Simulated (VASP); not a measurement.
TiO:

```
Ti O
1.0
     3.00943    0.00000    0.00000
    -1.50472    2.60625    0.00000
     0.00000    0.00000    2.93706
Ti O
1 1
Direct
  0.00000 0.00000 0.00000
  0.66667 0.33333 0.50000
```

The cell comes from a database or a generator and needn't be the stable form of this composition.

Base run:

```yaml
Program: VASP 6.6.1
Functional: LDA
Potentials_or_basis: VASP PAW LDA potentials, release 64 (Ti_sv, O)
Cutoff: 520 eV
k_mesh: 7 × 7 × 6
Occupations: gaussian, width 0.05 eV
Spin: collinear spin, ferromagnetic start
Starting_moments: "[1.0, 0.0] μB"
Fixed_moment: 0 μB
Hubbard_terms: Ti d U = 4 eV
```

Its results: pressure -31.2 GPa.

Q: The run is repeated on the same cell with these changes: hubbard terms from Ti d U = 4 eV to none. What comes out?

A: Pressure -38.1 GPa.

Caveats: the pressure on the cell as given is tens of GPa; the total moment is fixed, so each spin has its own Fermi level.

Wall time of the runs with 2 atoms in the input: LDA single point, 22 s; LDA+U single point, 23 s. They ran on one MPI rank of Intel Xeon Platinum 8375C (Ice Lake). Launch command: `mpirun -np 1 vasp_std > vasp.out`. This isn't a like-for-like benchmark. The hosts were shared with other jobs.
